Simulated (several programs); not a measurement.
**TiTe2 (2H monolayer) from semi-empirical methods to plane-wave DFT**

TiTe2 as a 2H monolayer, relaxed with r2SCAN in the unnamed code, was computed with several methods. In-plane lattice: a = 3.767 Å, b = 3.767 Å, γ = 120.0°; thickness between the outer nuclei 3.52 Å. Around Ti lie 6 Te at 2.80 Å; around Te lie 3 Ti at 2.80 Å. Values at 0 K without nuclear motion; spin polarisation is off, and the phase may be a hypothetical one.

```
Ti Te
1.0
     3.76738    0.00000    0.00000
    -1.88369    3.26265    0.00000
     0.00000    0.00000   31.57399
Ti Te
1 2
Direct
  0.33333 0.66667 0.28504
  0.66667 0.33333 0.34085
  0.66667 0.33333 0.22924
```
Periodic in the plane only; c spans the vacuum.

Gaps and times are for a single point on this cell. Times are rough, from shared hosts (AMD EPYC 7R13 Processor; Arm Neoverse V1; NVIDIA H100 80GB HBM3). A dagger marks a closed or tiny gap in a crystal that DFT finds insulating: a failure of the method or a wrong SCF state. PM6 (MOPAC), PM7 (MOPAC), GFN1-xTB (tblite), GFN2-xTB (tblite) treat a cluster of cells at its zone centre, which samples few k points: where these miss a band edge, the gap comes out too large for that reason alone. Gaps from k meshes are read at a limited set of points (mesh, symmetry points, PBE's band edges), so each method's own least gap may be somewhat smaller. xTB and the PM methods were fitted mostly to molecules, and can miss a solid's gap by electronvolts. Minimal bases can be far off for gaps. Times of the plane-wave ladder aren't listed, since it ran on unlike processors and cards. GLLB-SC's gap includes the derivative discontinuity. d marks a direct gap, i an indirect one (no mark: not told apart), a dash a value that wasn't computed or didn't pass its checks.

```json
{"method": "GFN1-xTB (tblite)", "kind": "tight binding", "gap (eV)": "0.36", "atoms computed": "cluster", "processor time": "–"}
{"method": "GFN2-xTB (tblite)", "kind": "tight binding", "gap (eV)": "0.10†", "atoms computed": "cluster", "processor time": "–"}
{"method": "PBE+SOC", "kind": "semilocal", "gap (eV)": "0.13 i", "atoms computed": "3", "processor time": "–"}
{"method": "PM7 (MOPAC)", "kind": "semi-empirical", "gap (eV)": "2.87", "atoms computed": "cluster", "processor time": "–"}
{"method": "light PBE (260 eV and a coarse mesh)", "kind": "light plane-wave", "gap (eV)": "0.27 i", "atoms computed": "3", "processor time": "6.2 s"}
{"method": "PBE/single zeta (GPAW)", "kind": "small basis", "gap (eV)": "0.47 i", "atoms computed": "3", "processor time": "–"}
{"method": "LDA", "kind": "semilocal", "gap (eV)": "0.18 i", "atoms computed": "3", "processor time": "–"}
{"method": "PBE0", "kind": "hybrid", "gap (eV)": "1.74 i", "atoms computed": "3", "processor time": "–"}
{"method": "PBE", "kind": "semilocal", "gap (eV)": "0.25 i", "atoms computed": "3", "processor time": "–"}
{"method": "HSE06", "kind": "hybrid", "gap (eV)": "1.06 i", "atoms computed": "3", "processor time": "–"}
{"method": "PM6 (MOPAC)", "kind": "semi-empirical", "gap (eV)": "2.88", "atoms computed": "cluster", "processor time": "–"}
{"method": "LC-ωPBE", "kind": "hybrid", "gap (eV)": "5.56 i", "atoms computed": "3", "processor time": "–"}
{"method": "r2SCAN", "kind": "semilocal", "gap (eV)": "0.56 i", "atoms computed": "3", "processor time": "–"}
{"method": "r2SCAN0", "kind": "hybrid", "gap (eV)": "1.97 i", "atoms computed": "3", "processor time": "–"}
{"method": "HSE06+SOC", "kind": "hybrid", "gap (eV)": "0.91 i", "atoms computed": "3", "processor time": "–"}
{"method": "GLLB-SC (GPAW)", "kind": "model potential", "gap (eV)": "0.71", "atoms computed": "3", "processor time": "–"}
```

Against HSE06 (1.06 eV) and with closed or daggered gaps left aside, the nearest gap at the points sampled is that of HSE06+SOC (-0.15 eV) and the farthest that of LC-ωPBE (+4.50 eV). HSE06 is only a yardstick of convenience, and nearness to it can be luck.

Only the rows marked +SOC include spin-orbit coupling.
